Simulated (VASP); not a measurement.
# CaSi2 (R-3m) in VASP: band structure with PBEsol

Aim: the band structure of CaSi2 with PBEsol.

Program: VASP 6.6.1. These are calculated values, not measurements. Logs are shortened: lines on timing, memory, paths and dates and some standing lists are left out, and cuts for length are marked.

## (1) The crystal as given

It takes space group R-3m (No. 166, trigonal). Conventional cell: a = 3.810 Å, b = 3.810 Å, c = 15.686 Å, α = 90.00°, β = 90.00°, γ = 120.00°. Ca (site symmetry -3m) is surrounded by 8 Si at 3.06 to 3.10 Å. Around Si (site symmetry 3m) lie 3 Si at 2.41 Å.

The cell was built by a generator and needn't be a form met in nature.

## (2) Band structure, PBEsol

INCAR reads:

```
PREC     = Accurate       # precision mode
ENCUT    = 520            # plane-wave cutoff, eV
EDIFF    = 1E-6           # SCF threshold, eV
ISMEAR   = 0              # smearing method
SIGMA    = 0.03           # smearing width, eV
LREAL    = F              # projectors in reciprocal space
LASPH    = T              # aspherical terms in the spheres
NELM     = 80             # most SCF steps
ALGO     = Normal         # electronic algorithm
ISIF     = 2              # what is computed and relaxed
LWAVE    = F              # write WAVECAR
LCHARG   = F              # write CHGCAR
GGA      = PS             # functional
NBANDS   = 16             # bands
ICORELEVEL= 1
```

KPOINTS reads:

```
regular mesh
0
Gamma
  12 12 10
```

POSCAR reads:

```
CaSi2                                   
1.0
    1.9052117494      1.0999745145      5.2285747120
   -1.9052117494      1.0999745145      5.2285747120
    0.0000000000     -2.1999490390      5.2285747120
  Ca              Si            
     1     2
Direct
     0.0000000000000000    0.0000000000000000    1.0000000000000000
     0.8023024648688614    0.8023024648688614    0.8023024648689395
     0.1976975351311386    0.1976975351311386    0.1976975351310605
```

KPOINTS_OPT reads:

```
explicit points
98
Reciprocal
 0.0000000000  0.0000000000  0.0000000000 1
 0.0555555556  0.0000000000  0.0000000000 1
 0.1111111111  0.0000000000  0.0000000000 1
 0.1666666667  0.0000000000  0.0000000000 1
 0.2222222222  0.0000000000  0.0000000000 1
 0.2777777778  0.0000000000  0.0000000000 1
 0.3333333333  0.0000000000  0.0000000000 1
 0.3888888889  0.0000000000  0.0000000000 1
 0.4444444444  0.0000000000  0.0000000000 1
 0.5000000000  0.0000000000  0.0000000000 1
 0.5000000000  0.0000000000  0.0000000000 1
 0.5000000000  0.0220610805 -0.0220610805 1
 0.5000000000  0.0441221610 -0.0441221610 1
 0.5000000000  0.0661832415 -0.0661832415 1
 0.5000000000  0.0882443220 -0.0882443220 1
 0.5000000000  0.1103054024 -0.1103054024 1
 0.5000000000  0.1323664829 -0.1323664829 1
 0.5000000000  0.1544275634 -0.1544275634 1
 0.5000000000  0.1764886439 -0.1764886439 1
 0.5000000000  0.1985497244 -0.1985497244 1
 0.8014502756  0.5000000000  0.1985497244 1
 0.7679558005  0.5000000000  0.2320441995 1
 0.7344613255  0.5000000000  0.2655386745 1
 0.7009668504  0.5000000000  0.2990331496 1
 0.6674723753  0.5000000000  0.3325276247 1
 0.6339779003  0.5000000000  0.3660220997 1
 0.6004834252  0.5000000000  0.3995165748 1
 0.5669889501  0.5000000000  0.4330110499 1
 0.5334944751  0.5000000000  0.4665055249 1
 0.5000000000  0.5000000000  0.5000000000 1
 0.5000000000  0.5000000000  0.5000000000 1
 0.4444444444  0.4444444444  0.4444444444 1
 0.3888888889  0.3888888889  0.3888888889 1
 0.3333333333  0.3333333333  0.3333333333 1
 0.2777777778  0.2777777778  0.2777777778 1
 0.2222222222  0.2222222222  0.2222222222 1
 0.1666666667  0.1666666667  0.1666666667 1
 0.1111111111  0.1111111111  0.1111111111 1
 0.0555555556  0.0555555556  0.0555555556 1
 0.0000000000  0.0000000000  0.0000000000 1
 0.0000000000  0.0000000000  0.0000000000 1
 0.0388083180  0.0000000000 -0.0388083180 1
 0.0776166360  0.0000000000 -0.0776166360 1
 0.1164249541  0.0000000000 -0.1164249541 1
 0.1552332721  0.0000000000 -0.1552332721 1
 0.1940415901  0.0000000000 -0.1940415901 1
 0.2328499081  0.0000000000 -0.2328499081 1
 0.2716582262  0.0000000000 -0.2716582262 1
 0.3104665442  0.0000000000 -0.3104665442 1
 0.3492748622  0.0000000000 -0.3492748622 1
 0.6507251378  0.3492748622  0.0000000000 1
 0.6339779003  0.3660220997  0.0000000000 1
 0.6172306627  0.3827693373  0.0000000000 1
 0.6004834252  0.3995165748  0.0000000000 1
 0.5837361877  0.4162638123  0.0000000000 1
 0.5669889501  0.4330110499  0.0000000000 1
 0.5502417126  0.4497582874  0.0000000000 1
 0.5334944751  0.4665055249  0.0000000000 1
 0.5167472375  0.4832527625  0.0000000000 1
 0.5000000000  0.5000000000  0.0000000000 1
 0.5000000000  0.5000000000  0.0000000000 1
 0.5167472375  0.5167472375  0.0220610805 1
 0.5334944751  0.5334944751  0.0441221610 1
 0.5502417126  0.5502417126  0.0661832415 1
 0.5669889501  0.5669889501  0.0882443220 1
 0.5837361877  0.5837361877  0.1103054024 1
 0.6004834252  0.6004834252  0.1323664829 1
 0.6172306627  0.6172306627  0.1544275634 1
 0.6339779003  0.6339779003  0.1764886439 1
 0.6507251378  0.6507251378  0.1985497244 1
 0.6507251378  0.6507251378  0.1985497244 1
 0.6339779003  0.6339779003  0.2320441995 1
 0.6172306627  0.6172306627  0.2655386745 1
 0.6004834252  0.6004834252  0.2990331496 1
 0.5837361877  0.5837361877  0.3325276247 1
 0.5669889501  0.5669889501  0.3660220997 1
 0.5502417126  0.5502417126  0.3995165748 1
 0.5334944751  0.5334944751  0.4330110499 1
 0.5167472375  0.5167472375  0.4665055249 1
 0.5000000000  0.5000000000  0.5000000000 1
 0.5000000000  0.0000000000  0.0000000000 1
 0.5334944751  0.0388083180  0.0388083180 1
 0.5669889501  0.0776166360  0.0776166360 1
 0.6004834252  0.1164249541  0.1164249541 1
 0.6339779003  0.1552332721  0.1552332721 1
 0.6674723753  0.1940415901  0.1940415901 1
 0.7009668504  0.2328499081  0.2328499081 1
 0.7344613255  0.2716582262  0.2716582262 1
 0.7679558005  0.3104665442  0.3104665442 1
 0.8014502756  0.3492748622  0.3492748622 1
 0.0000000000  0.0000000000  0.0000000000 1
 0.8014502756  0.5000000000  0.1985497244 1
 0.5000000000  0.1985497244 -0.1985497244 1
 0.5000000000  0.5000000000  0.0000000000 1
 0.5000000000  0.0000000000  0.0000000000 1
 0.8014502756  0.3492748622  0.3492748622 1
 0.6507251378  0.6507251378  0.1985497244 1
 0.6507251378  0.3492748622  0.0000000000 1
```

Potentials or basis: VASP PAW PBE potentials, release 64 (Ca_sv, Si).

The run is started by

```
> cat potpaw_PBE.64/Ca_sv/POTCAR potpaw_PBE.64/Si/POTCAR > POTCAR
> mpirun -np 1 vasp_std > vasp.out
```

OUTCAR:

```text
PREC = Accurate
   ENCUT = 520
   EDIFF = 1E-6
   ISMEAR = 0
   LREAL = F
   LASPH = T
   NELM = 80
   ISIF = 2
   GGA = PS

 ion  position               nearest neighbor table
   1  0.000  0.000  0.000-   2 3.06   2 3.06   3 3.06   3 3.06   2 3.06   3 3.06   3 3.10   2 3.10

   2  0.802  0.802  0.802-   3 2.41   3 2.41   3 2.41   1 3.06   1 3.06   1 3.06   1 3.10
   3  0.198  0.198  0.198-   2 2.41   2 2.41   2 2.41   1 3.06   1 3.06   1 3.06   1 3.10

  LATTYP: Found a trigonal (rhomboedric) cell.
 ALAT       =     5.6725452190
 COS(alpha) =     0.7743888468

  Lattice vectors:

 A1 = (   1.9052117494,   1.0999745145,   5.2285747120)
 A2 = (  -1.9052117494,   1.0999745145,   5.2285747120)
 A3 = (   0.0000000000,  -2.1999490390,   5.2285747120)

Analysis of symmetry for initial positions (statically):
=====================================================================
 Subroutine PRICEL returns:
 Original cell was already a primitive cell.

 Routine SETGRP: Setting up the symmetry group for a
 trigonal (rhombohedral) supercell.

 Subroutine GETGRP returns: Found 12 space group operations
 (whereof 12 operations were pure point group operations)
 out of a pool of 12 trial point group operations.

The static configuration has the point symmetry D_3d.

Analysis of symmetry for dynamics (positions and initial velocities):
=====================================================================
 Subroutine PRICEL returns:
 Original cell was already a primitive cell.

 Routine SETGRP: Setting up the symmetry group for a
 trigonal (rhombohedral) supercell.

 Subroutine GETGRP returns: Found 12 space group operations
 (whereof 12 operations were pure point group operations)
 out of a pool of 12 trial point group operations.

The dynamic configuration has the point symmetry D_3d.

 Subroutine INISYM returns: Found 12 space group operations
 (whereof 12 operations are pure point group operations),
 and found     1 'primitive' translations

----------------------------------------------------------------------------------------

                                     Primitive cell

  volume of cell :      65.7447

  direct lattice vectors                    reciprocal lattice vectors
     1.905211749  1.099974514  5.228574712     0.262438020  0.151518662  0.063752237
    -1.905211749  1.099974514  5.228574712    -0.262438020  0.151518662  0.063752237
     0.000000000 -2.199949039  5.228574712     0.000000000 -0.303037323  0.063752237

[... 110 lines left out ...]
   NSW    =      0    number of steps for IOM
   IBRION =     -1    ionic relax: 0-MD 1-quasi-New 2-CG
   NFREE  =      0    steps in history (QN), initial steepest desc. (CG)
   ISIF   =      2    stress and relaxation
   ISYM   =      2    0-nonsym 1-usesym 2-fastsym
   POTIM  = 0.5000    time-step for ionic-motion
   TEBEG  =    0.0;   TEEND  =   0.0 temperature during run
   PSTRESS=    0.0 pullay stress
   NELECT =      18.0000    total number of electrons
   NUPDOWN=      -1.0000    fix difference up-down
   EMIN   =  10.00;   EMAX   =-10.00  energy-range for DOS
   EFERMI =   0.00;   METHOD = LEGACY
   ISMEAR =     0;   SIGMA  =   0.03  broadening in eV -4-tet -1-fermi 0-gaus
   EFERMI_NEDOS =   21; number of points for ismear=-14 and -15
   IALGO  =     38    algorithm
   IMIX   =      4    mixing-type and parameters
     AMIX     =   0.40;   BMIX     =  1.00
     AMIX_MAG =   1.60;   BMIX_MAG =  1.00
  volume/ion in A,a.u.               =      21.91       147.89
  Fermi-wavevector in a.u.,A,eV,Ry     =   1.063030  2.008835 15.375029  1.130033
  Thomas-Fermi vector in A             =   2.198501
   LORBIT       =      0    0 simple, 1 ext, 2 COOP (PROOUT), +10 PAW based schemes
   GGA     = PS    functional components
   LHFCALC =     F    Hartree Fock is set to
   AEXX    =    0.0000 exact exchange contribution
   IVDW    =     0    specifies the selected vdW correction
   LEPSILON=     F    determine dielectric tensor
   LRPA    =     F    only Hartree local field effects (RPA)
 non-spin polarized calculation
 Gauss-broadening in eV      SIGMA  =   0.03
  energy-cutoff  :      520.00
  volume of cell :       65.74
 maximum number of plane-waves:      1786
   NGX = 21   NGY = 21   NGZ = 21

 number of electron      17.9999999 magnetization

 Free energy of the ion-electron system (eV)
  ---------------------------------------------------
  ext. energy  EPLUGINS =         0.00000000
  ---------------------------------------------------
  free energy    TOTEN  =       -14.87203845 eV

  energy without entropy =      -14.87155785  energy(sigma->0) =      -14.87179815

 the core state eigenenergies are
   1-  1s  -3937.6645  2s   -402.5775  2p   -322.9588
   2-  1s  -1774.6238  2s   -128.5947  2p    -84.6216
   3-  1s  -1774.6238  2s   -128.5947  2p    -84.6216

 E-fermi :   5.3341     XC(G=0):  -9.5761

 val. band max:        5.3309539052   @ k =  -0.2500  -0.2500   0.2000
 cond. band min:       5.3370880460   @ k =   0.4167   0.4167   0.0000
 fundamental gap:      0.0061341408
 Fermi energy:         5.3340948540

 k-point     1 :       0.0000    0.0000    0.0000
  band No.  band energies     occupation
      1     -35.3848      2.00000
      2     -16.5312      2.00000
      3     -16.4529      2.00000
      4     -16.4529      2.00000
      5      -5.9574      2.00000
      6       1.0469      2.00000
[... 277 lines left out ...]
 k-point    16 :      -0.2500    0.0833   -0.0000
  band No.  band energies     occupation
      1     -35.3750      2.00000

------------------------ aborting loop because EDIFF is reached ----------------------------------------

  FORCE on cell =-STRESS in cart. coord.  units (eV):
  Direction    XX          YY          ZZ          XY          YZ          ZX
  --------------------------------------------------------------------------------------
  -------------------------------------------------------------------------------------
  Total        0.0000950      0.0000950      0.0028051      0.0000000     -0.0000000      0.0000000
  in kB        0.0023145      0.0023145      0.0683601      0.0000000     -0.0000000      0.0000000
  external PRESSURE =       0.0243297 kB  Pullay stress =       0.0000000 kB

 VOLUME and BASIS-vectors are now :
 -----------------------------------------------------------------------------
  energy-cutoff  :      520.00
  volume of cell :       65.74
      direct lattice vectors                 reciprocal lattice vectors
     1.905211749  1.099974514  5.228574712     0.262438020  0.151518662  0.063752237
    -1.905211749  1.099974514  5.228574712    -0.262438020  0.151518662  0.063752237
     0.000000000 -2.199949039  5.228574712     0.000000000 -0.303037323  0.063752237

 POSITION                                       TOTAL-FORCE (eV/Angst)
 -----------------------------------------------------------------------------------
      0.00000      0.00000      0.00000         0.000000      0.000000      0.000000
      0.00000     -0.00000     12.58470         0.000000      0.000000     -0.000223
      0.00000     -0.00000      3.10103         0.000000     -0.000000      0.000223
 -----------------------------------------------------------------------------------
    total drift:                                0.000000     -0.000000      0.000000

  FREE ENERGIE OF THE ION-ELECTRON SYSTEM (eV)
  ---------------------------------------------------
  free  energy   TOTEN  =       -14.8720384475 eV

  energy  without entropy=      -14.8715578457  energy(sigma->0) =      -14.87179815
```

It took 9.2 min on 1 thread of Intel Xeon Platinum 8259CL at 2.50GHz (Skylake/Cascade Lake), shared host; peak memory 0.73 GiB.

Results:

```yaml
Free_energy: -14.8720 eV
Pressure: 0.0 GPa
Band_gap_along_the_path: none (metal or under the smearing width)
```

Levels at the corners of the path, in eV from the Fermi level:
```
point  band 7  band 8  band 9  band 10  band 11  band 12
    Γ   -2.45   -0.95   -0.95     2.09     2.97     2.97
    L   -2.44   -2.43   -1.82    -0.09     0.77     3.59
    L   -2.44   -2.43   -1.82    -0.09     0.77     3.59
   B1   -4.49   -2.68   -1.73     0.46     2.54     3.27
    B   -4.49   -2.68   -1.73     0.46     2.54     3.27
    Z   -0.59   -0.59    0.44     1.47     1.71     1.71
    Z   -0.59   -0.59    0.44     1.47     1.71     1.71
    Γ   -2.45   -0.95   -0.95     2.09     2.97     2.97
    Γ   -2.45   -0.95   -0.95     2.09     2.97     2.97
    X   -4.56   -2.44   -1.86     0.38     2.36     3.81
    Q   -4.56   -2.44   -1.86     0.38     2.36     3.81
    F   -3.43   -2.21   -1.86    -0.03     2.22     3.18
    F   -3.43   -2.21   -1.86    -0.03     2.22     3.18
   P1   -3.48   -2.24   -1.73     0.14     2.32     2.47
   P1   -3.48   -2.24   -1.73     0.14     2.32     2.47
    Z   -0.59   -0.59    0.44     1.47     1.71     1.71
    L   -2.44   -2.43   -1.82    -0.09     0.77     3.59
    P   -3.48   -2.24   -1.73     0.14     2.32     2.47
```

Core levels (eV, on the scale of the bands):
```csv
atom,levels
1 Ca,"1s -3937.7, 2s -402.6, 2p -323.0"
2 Si,"1s -1774.6, 2s -128.6, 2p -84.6"
3 Si,"1s -1774.6, 2s -128.6, 2p -84.6"
```

Caveat: the PAW data sets were made with another functional, which shifts forces and pressure a little.
